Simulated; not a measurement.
Density of states of a ZrW3 cell (elements on a hcp lattice, relaxed), per eV and atom, broadened by Gaussian smearing of width 0.1 eV and averaged over bins of 0.3 eV, from 8 eV under the Fermi level at most up to where the solved bands end.

The calculation used DFT PBE, scalar-relativistic, plane waves, PAW.

Plane waves to 420 eV, a k mesh through Γ of 5×5×4 on the computed 20-atom cell and Gaussian smearing (0.10 eV); no spin polarisation.

```xyz
20
Lattice="4.9026 -2.3514 -4.5778 4.8979 -2.3522 4.5805 -1.5753 -6.9299 -0.0004" Properties=species:S:1:pos:R:3 pbc="T T T"
Zr    4.9176   -5.7998   -3.4385
Zr    4.9363   -5.7997    1.1406
Zr    3.3542   -8.1715    1.1404
Zr    6.5785  -10.4554   -1.1334
Zr    1.6784   -8.1037   -1.1650
W     1.6733   -5.7937    1.1397
W     6.6170   -8.1927    1.1410
W     3.2006   -3.4864    1.1401
W     1.5921   -1.1231    1.1396
W     3.3468   -8.1614   -3.4390
W     8.1446   -5.7887    1.1415
W     6.5292   -3.5038    1.1410
W     3.2698   -5.7526    3.4412
W     6.5865   -5.8704   -1.1463
W     3.2723   -5.7523   -1.1611
W     1.6863   -3.5186   -1.1520
W     4.9434   -3.5592    3.4372
W     4.9430   -8.0713   -1.2046
W     4.9456   -3.5588   -1.1561
W     0.0427   -5.7194   -1.0946
```

```csv
E − E_F (eV),total,W 5d,Zr 4d,W 6s,Zr 5s
-7.90,0.018,0.000,0.000,0.012,0.004
-7.60,0.045,0.000,0.000,0.031,0.010
-7.30,0.060,0.001,0.000,0.042,0.012
-7.00,0.070,0.002,0.001,0.049,0.013
-6.70,0.086,0.003,0.001,0.060,0.014
-6.40,0.120,0.007,0.002,0.084,0.018
-6.10,0.135,0.011,0.004,0.094,0.016
-5.80,0.147,0.019,0.007,0.097,0.014
-5.50,0.202,0.034,0.013,0.125,0.019
-5.20,0.266,0.072,0.025,0.138,0.018
-4.90,0.482,0.196,0.062,0.183,0.023
-4.60,0.591,0.289,0.088,0.173,0.021
-4.30,0.698,0.386,0.111,0.157,0.025
-4.00,0.773,0.490,0.113,0.119,0.032
-3.70,1.024,0.714,0.131,0.109,0.046
-3.40,0.996,0.720,0.121,0.080,0.050
-3.10,0.915,0.671,0.123,0.043,0.053
-2.80,0.678,0.520,0.092,0.021,0.026
-2.50,0.941,0.782,0.118,0.011,0.008
-2.20,1.776,1.509,0.206,0.016,0.007
-1.90,1.340,1.084,0.192,0.019,0.007
-1.60,1.255,0.976,0.192,0.033,0.015
-1.30,1.274,0.953,0.189,0.049,0.031
-1.00,1.526,1.079,0.251,0.073,0.046
-0.70,1.225,0.808,0.246,0.074,0.028
-0.40,1.076,0.669,0.256,0.062,0.021
-0.10,0.703,0.393,0.189,0.048,0.019
0.20,0.490,0.273,0.112,0.031,0.013
0.50,0.482,0.267,0.121,0.025,0.011
0.80,0.432,0.258,0.106,0.017,0.007
```

The columns after the total are the largest Löwdin projections on the valence shells of the potentials, so they needn't add up, and the weight of a shell that a potential lacks goes to other orbitals. The cell has no gap on the mesh.

Spin-orbit coupling is left out, which matters for the bands of heavy elements.

Cost: 2 runs of about 15 core-minutes in all (earlier runs that led there not counted), on Arm Neoverse V2 (shared hosts).